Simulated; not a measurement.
The cell is CuI (honeycomb monolayer); cell and atoms were relaxed with r2SCAN. The sheet's in-plane cell has a = 4.341 Å, b = 4.341 Å (γ = 120.0°), and its outermost atoms lie 0.00 Å apart along the normal. Cu is surrounded by 3 I at 2.51 Å; I is surrounded by 3 Cu at 2.51 Å.

The questions ask for values computed with an electronic-structure code on this geometry. Values at 0 K without nuclear motion; no magnetic order is allowed, and the phase may be a hypothetical one.

Given (12×12×1 mesh): The r2SCAN gap is direct at Γ: 1.92 eV.

Question: How does the gap change from r2SCAN to PBE (12×12×1)?

Answer: With PBE the gap is 1.47 eV and direct, at Γ. The gap differs by -0.45 eV from r2SCAN's.

Question: What does PBE+SOC give for the gap (12×12×1 mesh)?

Answer: PBE+SOC gives a direct gap of 1.38 eV at Γ. Spin-orbit coupling itself accounts for -0.09 eV. The gap differs by -0.54 eV from r2SCAN's.

Question: What does HSE06+SOC give for the gap (6×6×1 mesh)?

Answer: The HSE06+SOC gap is direct at Γ: 2.84 eV. Spin-orbit coupling itself accounts for -0.15 eV. The gap differs by +0.92 eV from r2SCAN's.

Question: Estimate the gap with PBE0 on 6×6×1.

Answer: With PBE0 the gap is 3.69 eV and direct, at Γ. The gap differs by +1.77 eV from r2SCAN's.

Question: Order these levels by the gap that they give, smallest first.
A. HSE06
B. PBE0
C. PBE
D. LDA
E. r2SCAN
F. r2SCAN0

Answer: D (1.35 eV), C (1.47 eV), E (1.92 eV), A (2.99 eV), B (3.69 eV), F (4.01 eV).

Question: What do these levels agree on?

Answer: r2SCAN covers 30 % of the step from PBE to HSE06. For gaps to 0.1 eV, spin-orbit coupling (up to 0.15 eV here) has to be included. All these functionals give a gap of the same kind, direct.

Only the levels marked +SOC include spin-orbit coupling.

The meshes of the hybrids are coarse, so their gaps aren't converged to the digits shown.

Set aside, since their points miss a band edge that the other levels read or their mesh is too coarse: Hartree-Fock.

Time and hardware: 10 timed runs behind this (inputs of 2 atoms) took 6.9 to 56 s of wall time each (median 16 s), on 2 threads of AMD EPYC 7R13 (Zen 3), plus one NVIDIA H100 GPU for 7 of the runs. Among them: LDA single point, 9.1 s on 2 threads; PBE relaxation, 11 s on one NVIDIA H100 GPU, with 2 threads; r2SCAN relaxation, 13 s on one NVIDIA H100 GPU, with 2 threads; r2SCAN single point, 19 s on 2 threads; HSE06 single point, 28 s on one NVIDIA H100 GPU, with 2 threads; r2SCAN0 single point, 30 s on one NVIDIA H100 GPU, with 2 threads. Each time covers all that its run computed. The hosts were shared, and the program was a development build.
